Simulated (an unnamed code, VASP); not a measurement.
# Co (free-standing square Co monolayer, spacing 2.375 A): VASP beside the unnamed code

Wanted: the spread between two codes on one cell, functional and k mesh. The cell is taken from a series of runs on this material, whose earlier steps may have relaxed, scaled, displaced or heated it; both programs get it as it stands.

Method: plane waves, with VASP 6.6.1 beside it; PBE, in the unnamed code.

**1. The starting structure**

The cell holds 1 atom: 1 Co. Its edges and angles: a = 2.770 Å, b = 2.770 Å, c = 14.000 Å, α = 90.0°, β = 90.0°, γ = 90.0°. As first built, before any earlier steps moved the atoms or strained the cell (in the runner's words): model lattice. Vacuum lies along c.

As a file:

```cif
data_structure
_symmetry_space_group_name_H-M 'P 1'
_symmetry_Int_Tables_number 1
_cell_length_a 2.7697
_cell_length_b 2.7697
_cell_length_c 14.0000
_cell_angle_alpha 90.000
_cell_angle_beta 90.000
_cell_angle_gamma 90.000
_cell_volume 107.40
loop_
_atom_site_label
_atom_site_type_symbol
_atom_site_fract_x
_atom_site_fract_y
_atom_site_fract_z
_atom_site_occupancy
Co1 Co 0.00000 0.00000 0.50000 1
```

**2. The unnamed code: single point, PBE**

The unnamed code runs on its PAW soft_1 files.

With cell and atoms fixed, the geometry can't cause a difference; cores, projectors, grids and the points listed under the comparison can.

The input, input.yaml:

```yaml
crystal:
  lattice:
    - [2.76970215, 0.0, 0.0]
    - [0.0, 2.76970215, 0.0]
    - [0.0, 0.0, 14.0]
  atoms:
    - { symbol: Co, position: [0.0, 0.0, 0.5], spin: 2.0 }
magnetization:
  spin_polarized: true
kpoints:
  mp_grid: { grid: [24, 24, 1] }
hamiltonian:
  xc: pbe
  pseudopotentials: { kind: paw, paw: { folder: soft_1 } }
scf:
  occupations: { method: fermi_dirac, width: 0.05 }
  max_iter: 120
  convergence: { dr2_threshold: 1.0e-08 }
  lower_state_search: "off"
basis:
  ecutwfc: 420.0
output:
  stress: true
```

Launch:

```
dft run input.yaml --threads 1 --pin off --max-ram 2560MiB --backend cpu --events-out ev --progress --plain --runs-dir out
```

Numbers of over 12 decimals in the logs are rounded to 6 here.

Log:

```text
Warning: output.stress: scf.convergence.dr2_threshold = 1e-8 eV is looser than the 1e-10 eV advised for a printed stress (1e-10 eV for each atom of the cell: 1). What an SCF threshold leaves in a stress goes as its square root, and in the free energy as the threshold itself, and one threshold admits the most on a small cell: [figures from the program's tests cut] Set scf.convergence.dr2_threshold to 1e-10 eV or tighter. The threshold is an SCF's pass mark: one that does not reach it within its budget of iterations ends unconverged, or closes short of it on a stop that the run arms, and scf.convergence.dr2_threshold's page says what that costs each kind of run
Engine: dft, aarch64-unknown-linux-gnu
Pseudopotentials: kind: paw
Pseudopotential: Co, paw, valence charge 17, recommended cutoff 420 eV (normal), soft_1/Co.paw
Functional definition: PBE
  parameter kappa = 0.804
  parameter beta = 0.066725
  exchange = pbe_x(kappa = kappa, mu = beta*pi^2/3)
  correlation = pbe_c(beta = beta)
Crystal: 1 atoms, lattice volume = 107.397 Å³
Basis set: ecut = 420 eV, 2147 PW (Γ)
Bands: 14, of which v1, the nominal top of the filled ones, is band 9 counted from 1 (8 counted from 0)
Symmetry: 16 space group operations
Space group: P4/mmm (ITA 123), of the structure as read, at distance tolerance 4.8e-5 Å
Magnetic group: BNS 123.339 (UNI 999), of the structure as read, at distance tolerance 4.8e-5 Å
k-points: 91 of 576
Non-local potential: Co, projectors of the file, l = 0: 3, l = 1: 2, l = 2: 3, l = 3: 1
PAW form: soft (Blöchl's): semilocal exchange-correlation on the pseudo side does not see the compensation charge
PAW one-centre angular grid: Co, 590 points (default); XC on 64 Gauss nodes
Initial density: superposition of atomic densities (neutral atoms: chi_scale 0, normalization atom)
Starting moments: Σ|m| = 2 μB on 1 of 1 site
Initial wavefunctions: pseudopotential atomic-orbital guess
Functional: x = pbe(κ = 0.804, μ = 0.219515), c = pbe(β = 0.066725)
SCF iter   1: F=—  HF=-5123.984826 eV  |F-HF|=—  |Δ(HF+E_count)|=         —  Δρ=4.15e-2 (↑3.89e-2 ↓4.15e-2)  dr2=5.03e0  dr2_m=2.98e-2  M=1.819 μB ∫|m|=1.826 μB  β_m=0.30  ethr=3.10e-3  ⟨swp⟩=5.8  Hψ=14125  notcnv=0
preconditioner: auto → LDOS  [metal: Δε(μ)=0.008 eV  Ē_g=7.832 eV  σ=0.050 eV  W_gap=0.04  n_scr=8 (ndim 8)  ℏωp=10.7 eV  f_vac=0.694  D(μ)=5.17/eV (n_scr^D=48)]
spin=Collinear: LDOS preconditioning applied to the charge; magnetization (m = ρ↑ − ρ↓) channel mixes plain (no charge-response kernel on spin).
SCF iter   2: F=—  HF=-5123.595324 eV  |F-HF|=—  |Δ(HF+E_count)|=   3.90e-1  Δρ=2.75e-2 (↑2.75e-2 ↓1.52e-2)  dr2=1.69e0  dr2_m=5.20e-2  M=1.952 μB ∫|m|=1.972 μB  β_m=1.00  ethr=3.10e-3  ⟨swp⟩=2.4  Hψ=5658  notcnv=0  defer=83
SCF iter   3: F=—  HF=-5123.412897 eV  |F-HF|=—  |Δ(HF+E_count)|=   1.82e-1  Δρ=1.43e-2 (↑1.43e-2 ↓4.34e-3)  dr2=3.41e-1  dr2_m=5.31e-2  M=2.031 μB ∫|m|=2.105 μB  β_m=1.00  ethr=3.10e-3  ⟨swp⟩=2.8  Hψ=4162  notcnv=0  defer=83
SCF iter   4: F=—  HF=-5123.358322 eV  |F-HF|=—  |Δ(HF+E_count)|=   5.46e-2  Δρ=1.07e-2 (↑3.59e-3 ↓1.07e-2)  dr2=6.39e-2  dr2_m=3.59e-2  M=2.133 μB ∫|m|=2.243 μB  β_m=1.00  ethr=2.01e-3  ⟨swp⟩=2.7  Hψ=4477  notcnv=0  defer=81
SCF iter   5: F=—  HF=-5123.390550 eV  |F-HF|=—  |Δ(HF+E_count)|=   3.22e-2  Δρ=3.39e-3 (↑2.26e-3 ↓3.39e-3)  dr2=1.85e-2  dr2_m=9.71e-4  M=2.134 μB ∫|m|=2.258 μB  β_m=1.00  ethr=3.76e-4  ⟨swp⟩=2.4  Hψ=3808  notcnv=0  defer=75
SCF iter   6: F=—  HF=-5123.426837 eV  |F-HF|=—  |Δ(HF+E_count)|=   3.63e-2  Δρ=1.99e-3 (↑1.03e-3 ↓1.99e-3)  dr2=4.36e-3  dr2_m=3.96e-4  M=2.131 μB ∫|m|=2.261 μB  β_m=0.30  ethr=1.09e-4  ⟨swp⟩=2.6  Hψ=3896  notcnv=0  defer=68
Mixer restart at iter 6: flushing history
spin-set hold released at iteration 6 (site moments contracting): the magnetisation degrees of freedom join the quasi-Newton model from the next iteration; the mixer history was flushed
SCF iter   7: F=—  HF=-5123.446048 eV  |F-HF|=—  |Δ(HF+E_count)|=   1.92e-2  Δρ=2.38e-3 (↑8.09e-4 ↓2.38e-3)  dr2=5.31e-3  dr2_m=7.68e-4  M=2.136 μB ∫|m|=2.271 μB  β_m=0.62  ethr=2.56e-5  ⟨swp⟩=2.0  Hψ=3264  notcnv=0  defer=59
SCF iter   8: F=—  HF=-5123.475456 eV  |F-HF|=—  |Δ(HF+E_count)|=   2.94e-2  Δρ=2.67e-3 (↑5.55e-4 ↓2.67e-3)  dr2=2.49e-3  dr2_m=1.58e-3  M=2.135 μB ∫|m|=2.280 μB  β_m=0.82  ethr=2.56e-5  ⟨swp⟩=2.2  Hψ=5138  notcnv=0  defer=58
SCF iter   9: F=—  HF=-5123.483298 eV  |F-HF|=—  |Δ(HF+E_count)|=   7.84e-3  Δρ=2.24e-3 (↑6.11e-4 ↓2.24e-3)  dr2=1.66e-3  dr2_m=1.28e-3  M=2.142 μB ∫|m|=2.287 μB  β_m=0.91  ethr=1.47e-5  ⟨swp⟩=2.1  Hψ=5694  notcnv=0  defer=55
[...]
SCF iter  14: F=—  HF=-5123.501104 eV  |F-HF|=—  |Δ(HF+E_count)|=   3.39e-4  Δρ=2.06e-4 (↑1.95e-5 ↓2.06e-4)  dr2=1.70e-5  dr2_m=1.10e-5  M=2.139 μB ∫|m|=2.265 μB  β_m=0.85  ethr=1.22e-6  ⟨swp⟩=2.3  Hψ=4896  notcnv=0  defer=51
SCF iter  15: F=—  HF=-5123.501081 eV  |F-HF|=—  |Δ(HF+E_count)|=   2.34e-5  Δρ=2.53e-4 (↑1.08e-5 ↓2.53e-4)  dr2=2.41e-5  dr2_m=1.56e-5  M=2.139 μB ∫|m|=2.265 μB  β_m=0.85  ethr=1.00e-7  ⟨swp⟩=1.8  Hψ=3071  notcnv=0  defer=51
SCF iter  16: F=—  HF=-5123.501105 eV  |F-HF|=—  |Δ(HF+E_count)|=   2.39e-5  Δρ=1.44e-4 (↑5.57e-6 ↓1.44e-4)  dr2=7.81e-6  dr2_m=5.04e-6  M=2.139 μB ∫|m|=2.265 μB  β_m=0.93  ethr=1.00e-7  ⟨swp⟩=1.4  Hψ=2875  notcnv=0  defer=51
SCF iter  17: F=—  HF=-5123.501117 eV  |F-HF|=—  |Δ(HF+E_count)|=   1.23e-5  Δρ=5.61e-6 (↑1.98e-6 ↓5.61e-6)  dr2=2.80e-8  dr2_m=6.34e-9  M=2.139 μB ∫|m|=2.266 μB  β_m=0.96  ethr=4.60e-8  ⟨swp⟩=2.1  Hψ=3901  notcnv=0  defer=51
iter 18 met the thresholds in force, and the SCF goes on: an eigenvalue changes by 0.29 meV, over its tolerance of 0.16 meV (output.eigenvalues, Limitations)
SCF iter  18: F=-5123.501117 eV  HF=-5123.501117 eV  |F-HF|=8.53e-10  |Δ(HF+E_count)|=   1.32e-8  Δρ=1.57e-6 (↑1.66e-7 ↓1.57e-6)  dr2=1.69e-9  dr2_m=5.96e-10  M=2.139 μB ∫|m|=2.266 μB  β_m=0.98  ethr=5.88e-11  ⟨swp⟩=4.7  Hψ=7865  notcnv=0
iter 19 met the thresholds in force, and the SCF goes on: an eigenvalue changes by 0.17 meV, over its tolerance of 0.16 meV (output.eigenvalues, Limitations)
SCF iter  19: F=-5123.501117 eV  HF=-5123.501117 eV  |F-HF|=9.85e-10  |Δ(HF+E_count)|=   1.52e-9  Δρ=1.76e-6 (↑1.87e-7 ↓1.76e-6)  dr2=1.38e-9  dr2_m=7.20e-10  M=2.139 μB ∫|m|=2.266 μB  β_m=1.00  ethr=9.96e-12  ⟨swp⟩=1.9  Hψ=8047  notcnv=0
Mixer restart at iter 19: flushing history
SCF iter  20: F=-5123.501117 eV  HF=-5123.501117 eV  |F-HF|=4.10e-9  |Δ(HF+E_count)|=   2.63e-9  Δρ=1.60e-6 (↑9.98e-7 ↓1.60e-6)  dr2=4.63e-9  dr2_m=1.90e-10  M=2.139 μB ∫|m|=2.266 μB  ethr=8.10e-12  ⟨swp⟩=1.8  Hψ=8060  notcnv=0
SCF 1 converged in 20 iterations: F = -5123.501117 eV  dr2 = 4.63e-9
  greatest PAW one-centre occupation: 1.002 electrons in one spin orbital (limit 2), on the Co atom at site 0 (counted from 0), in its partial waves of l = 1
SCF converged after 20 iterations
an eigenvalue changed by more than its tolerance at an iteration that met the thresholds in force, so the SCF went on 2 times, its first undamped step at iteration 19: the last check found none over its tolerance
Magnetization: 2.1394 μB (9.5697 up, 7.4303 down)
Absolute magnetization: 2.2658 μB (∫|ρ↑−ρ↓|, with the PAW one-centre terms)
Spin contamination: 0.0482 ħ² per cell (⟨S²⟩ above its minimum at these occupations)
Per-site moments (μB) at R_I (Å): [(2.151423, 1.142502)]
Free energy (F): -5123.501117 eV
Harris-Foulkes:  -5123.501117 eV  (|F-HF|=4.10e-9)
Internal energy: -5123.478918 eV  (E = F + TS)
E sigma→0 (E₀):  -5123.490018 eV
Entropy (-TS):   -0.022199 eV (-22.199 meV/atom)
Fermi energy:    -1.814652 eV
--- Per-component energies (eV) ---
  E_band       = -584.172882
  E_kinetic    = 285.390844
  E_local      = -9829.306217  (includes V_loc(G=0)·N_el)
  E_nonlocal   = 441.104678
  E_hartree    = 4596.695538
  E_xc         = -86.772662
  E_vxc        = -111.174399  (∫ρ·V_xc dr)
  E_paw        = -1577.086968  (= ΣΔE_a)
  E_vpaw       = -563.572096  (= ΣTr[D̂ρ^β])
  E_aug_tail   = -0.000016  (compensation charges beyond the density's cutoff)
  E_ewald      = 1046.495885
  E_smearing   = -0.022199  (= −TS)
  E_closure    = -0.000000  (closes the sum)
  Σ components = -5123.501117   (vs F -5123.501117, Δ=0.00e0)
--- Stress (GPa, compression-positive) ---
       -4.745903       0.000000       0.000000
        0.000000      -4.745903       0.000000
        0.000000       0.000000      -0.000336
  P = ⅓ Tr σ = -3.1640 GPa (-31.640 kbar)
```

The job ended after 27 s (1 thread of Arm Neoverse V1, shared host; peak memory 0.47 GiB).

**3. VASP: single point, PBE**

The same cell, functional, mesh and smearing now go to VASP, with its own data sets.

Lines of VASP's logs that name or quote its potential files are left out.

The input, INCAR:

```
SYSTEM = Co
PREC = Accurate
ENCUT = 600
EDIFF = 1E-06
NELM = 200
ISMEAR = -1
SIGMA = 0.05
LREAL = .FALSE.
ALGO = Normal
GGA = PE
NBANDS = 13
ISPIN = 2
MAGMOM = 2.15
LASPH = .TRUE.
LMAXMIX = 4
LORBIT = 11
LWAVE = .FALSE.
LCHARG = .FALSE.
ISIF = 2
GGA_COMPAT = .FALSE.
```

The input, POSCAR:

```
Co
1.0
    2.7697021500      0.0000000000      0.0000000000
    0.0000000000      2.7697021500      0.0000000000
    0.0000000000      0.0000000000     14.0000000000
Co
1
Direct
    0.0000000000      0.0000000000      0.5000000000
```

The input, KPOINTS:

```
Automatic mesh
0
Gamma
24 24 1
0 0 0
```

Potentials, in the order of the species: Co (PBE family, release 64).

Launch:

```
mpirun -np 1 vasp_std
```

Log:

```text
[banner, memory and clock lines left out]
running    1 mpi-ranks, on    1 nodes
 distrk:  each k-point on    1 cores,    1 groups
 distr:  one band on    1 cores,    1 groups

 POSCAR found type information on POSCAR Co
 POSCAR found :  1 types and       1 ions
 LDA part: xc-table for (Slater+PW92), standard interpolation
 POSCAR, INCAR and KPOINTS ok, starting setup
 FFT: planning ... GRIDC
 FFT: planning ... GRID_SOFT
 FFT: planning ... GRID
 WAVECAR not read
 entering main loop
       N       E                     dE             d eps       ncg     rms          rms(c)
DAV:   1     0.374840173876E+02    0.37484E+02   -0.31080E+03  4732   0.539E+02
DAV:   2    -0.362930165466E+01   -0.41113E+02   -0.37597E+02  5236   0.115E+02
DAV:   3    -0.477200104380E+01   -0.11427E+01   -0.11342E+01  5802   0.231E+01
DAV:   4    -0.478642094161E+01   -0.14420E-01   -0.14418E-01  6331   0.292E+00
DAV:   5    -0.478664890928E+01   -0.22797E-03   -0.22796E-03  5813   0.286E-01    0.780E+00
DAV:   6    -0.505304101537E+01   -0.26639E+00   -0.15872E+01  5810   0.419E+01    0.105E+01
DAV:   7    -0.439549581812E+01    0.65755E+00   -0.32258E+00  5372   0.178E+01    0.226E+00
DAV:   8    -0.439720694252E+01   -0.17111E-02   -0.19688E-01  5448   0.361E+00    0.129E+00
DAV:   9    -0.440360382015E+01   -0.63969E-02   -0.61985E-02  5312   0.126E+00    0.792E-01
DAV:  10    -0.440180704892E+01    0.17968E-02   -0.12521E-02  5087   0.684E-01    0.357E-01
DAV:  11    -0.440168545492E+01    0.12159E-03   -0.77257E-03  4837   0.754E-01    0.191E-01
DAV:  12    -0.440234423711E+01   -0.65878E-03   -0.16806E-03  4937   0.432E-01    0.526E-02
DAV:  13    -0.440239253842E+01   -0.48301E-04   -0.79740E-05  5142   0.662E-02    0.320E-02
DAV:  14    -0.440222814086E+01    0.16440E-03   -0.65836E-05  5217   0.517E-02    0.236E-02
[...]
DAV:  18    -0.440224365619E+01   -0.26368E-04   -0.42827E-06  5012   0.185E-02    0.524E-03
DAV:  19    -0.440227838278E+01   -0.34727E-04   -0.13325E-06  5272   0.651E-03    0.276E-03
DAV:  20    -0.440233789536E+01   -0.59513E-04   -0.25102E-06  5137   0.695E-03    0.145E-03
DAV:  21    -0.440236053104E+01   -0.22636E-04   -0.70370E-07  5197   0.327E-03    0.940E-04
DAV:  22    -0.440237723123E+01   -0.16700E-04   -0.93497E-07  4827   0.302E-03    0.468E-04
DAV:  23    -0.440238063702E+01   -0.34058E-05   -0.10874E-07  5108   0.125E-03    0.188E-04
DAV:  24    -0.440238195085E+01   -0.13138E-05   -0.29552E-08  5069   0.537E-04    0.114E-04
DAV:  25    -0.440238238581E+01   -0.43496E-06   -0.11348E-08  5122   0.325E-04
   1 F= -.44023824E+01 E0= -.43911854E+01  d E =-.223940E-01  mag=     2.1224
```

Parts of OUTCAR (step 3):

```text
ion  position               nearest neighbor table
   1  0.000  0.000  0.500-

  LATTYP: Found a simple tetragonal cell.
 ALAT       =     2.7697021500
 C/A-ratio  =     5.0546951411

 Subroutine GETGRP returns: Found 16 space group operations
 (whereof 16 operations were pure point group operations)

The static configuration has the point symmetry D_4h.

 Found     91 irreducible k-points:

   k-points           NKPTS =     91   k-points in BZ     NKDIM =     91   number of bands    NBANDS=     13

   dimension x,y,z NGX =    24 NGY =   24 NGZ =  112
   dimension x,y,z NGXF=    48 NGYF=   48 NGZF=  224

   ENCUT  =  600.0 eV  44.10 Ry    6.64 a.u.   5.53  5.53 27.96*2*pi/ulx,y,z

   NELECT =       9.0000    total number of electrons

 k-points in reciprocal lattice and weights: Automatic mesh
   0.00000000  0.00000000  0.00000000       0.002
   0.04166667  0.00000000  0.00000000       0.007
   0.08333333  0.00000000  0.00000000       0.007
   0.12500000  0.00000000  0.00000000       0.007
   0.16666667  0.00000000  0.00000000       0.007
   0.20833333  0.00000000  0.00000000       0.007
   0.25000000  0.00000000  0.00000000       0.007
   0.29166667  0.00000000  0.00000000       0.007
   0.33333333  0.00000000  0.00000000       0.007
[...]
0.50000000  0.45833333  0.00000000       0.007
   0.50000000  0.50000000  0.00000000       0.002

 average (electrostatic) potential at core
       1 -91.1048

 E-fermi :  -2.6719

 spin component 1
 k-point     1 :       0.0000    0.0000    0.0000
  band No.  band energies     occupation
    ...
      2      -5.4773      1.00000
      3      -5.4089      1.00000
      4      -4.3552      1.00000
      5      -4.1576      1.00000
      6      -4.1576      1.00000
      7      -1.7447      0.00000
      8       1.1878      0.00000
      9       2.3472      0.00000
     10       2.7454      0.00000
     11       5.8385      0.00000
    ...

 k-point     2 :       0.0417    0.0000    0.0000
  band No.  band energies     occupation
    ...
      2      -5.4703      1.00000
      3      -5.3985      1.00000
      4      -4.3633      1.00000
      5      -4.1809      1.00000
      6      -4.1564      1.00000
      7      -1.6960      0.00000
      8       1.2210      0.00000
      9       2.3826      0.00000
     10       2.7782      0.00000
     11       5.8738      0.00000
    ...

 k-point     3 :       0.0833    0.0000    0.0000
  band No.  band energies     occupation
    ...
      2      -5.4489      1.00000
      3      -5.3664      1.00000
      4      -4.3870      1.00000
      5      -4.2458      1.00000
      6      -4.1530      1.00000
      7      -1.5544      0.00000
      8       1.3207      0.00000
      9       2.4886      0.00000
     10       2.8766      0.00000
     11       5.9794      0.00000
    ...

 k-point     4 :       0.1250    0.0000    0.0000
  band No.  band energies     occupation
    ...
      2      -5.4125      1.00000
      3      -5.3101      1.00000
      4      -4.4244      1.00000
      5      -4.3401      1.00000
      6      -4.1476      1.00000
      7      -1.3304      0.00000
      8       1.4870      0.00000
      9       2.6646      0.00000
     10       3.0407      0.00000
     11       6.1546      0.00000
    ...

 k-point     5 :       0.1667    0.0000    0.0000
  band No.  band energies     occupation
    ...
      2      -5.3605      1.00000
      3      -5.2212      1.00000
      4      -4.4727      1.00000
      5      -4.4507      1.00000
      6      -4.1405      1.00000
      7      -1.0351      0.00000
      8       1.7200      0.00000
      9       2.9096      0.00000
     10       3.2705      0.00000
     11       6.3977      0.00000
    ...

 k-point     6 :       0.2083    0.0000    0.0000
  band No.  band energies     occupation
    ...
      2      -5.2953      1.00000
      3      -5.0780      1.00000
      4      -4.5664      1.00000
      5      -4.5282      1.00000
      6      -4.1323      1.00000
      7      -0.6771      0.00000
      8       2.0196      0.00000
      9       3.2223      0.00000
     10       3.5654      0.00000
     11       6.6002      0.00000
    ...

  Total       -3.1352733     -3.1352733     -0.0058881      0.0000000      0.0000000      0.0000000
  in kB      -46.7726320    -46.7726320     -0.0878391      0.0000000      0.0000000      0.0000000
  external PRESSURE =     -31.2110344 kB  Pullay stress =       0.0000000 kB

  energy-cutoff  :      600.00
  volume of cell :      107.40
      direct lattice vectors                 reciprocal lattice vectors
     2.769702150  0.000000000  0.000000000     0.361049653  0.000000000  0.000000000
     0.000000000  2.769702150  0.000000000     0.000000000  0.361049653  0.000000000
     0.000000000  0.000000000 14.000000000     0.000000000  0.000000000  0.071428571

 POSITION                                       TOTAL-FORCE (eV/Angst)
 -----------------------------------------------------------------------------------
      0.00000      0.00000      7.00000         0.000000      0.000000      0.000000
 -----------------------------------------------------------------------------------
    total drift:                                0.000000     -0.000000      0.000000

  FREE ENERGIE OF THE ION-ELECTRON SYSTEM (eV)
  ---------------------------------------------------
  free  energy   TOTEN  =        -4.4023823858 eV

  energy  without entropy=       -4.3799883404  energy(sigma->0) =       -4.39118536

 total charge
# of ion       s       p       d       tot
------------------------------------------
    1        0.394   0.126   7.138   7.658

 magnetization (x)
# of ion       s       p       d       tot
------------------------------------------
    1        0.022  -0.012   2.104   2.114

[... 6 further parts left out ...]
```

**4. Side by side**

Known differences besides the potentials themselves: VASP starts from the moments at which the unnamed code ended; the data sets hold 17 valence electrons in the unnamed code (on its PAW soft_1 files) and 9 in VASP; the cutoff is 420 eV in the unnamed code and 600 eV in VASP; site moments are counted in spheres of each program's own size. Total energies have different zeros and are not compared.

Both answers:

```tsv
quantity	unnamed code	VASP	difference
pressure (GPa)	-3.16	-3.12	-0.04
total moment (μB)	2.14	2.12	+0.02
moment on Co1 (μB)	2.15	2.11	+0.04
```

Where the cell holds vacuum, a pressure given here is an average over it and none of the material.

**5. Summary of results**

```yaml
difference_in_total_moment_single_point_pbe: 0.017 μB
```

What this shows: The difference in total moment is 0.017 μB (single point, PBE). The data sets hold unlike numbers of valence electrons (17 in the unnamed code and 9 in VASP), so part of the differences may come from the potentials. How closely two codes agree says nothing of how well the functional describes the real material.

[Lines on the potential files, build, host, timing and source positions are cut from VASP's logs without a mark.]

[Logs are printed without paths, hosts, clocks, repeated set-up lines and the standing remarks that a program may print on its own settings, such as how far it seeks lower states.]

[Hosts, paths, dates, database ids (printed as entryN), source tags and the programs' standing remarks are cut or masked in the printed files.]

[VASP runs that did not converge can be left out without a line of their own.]
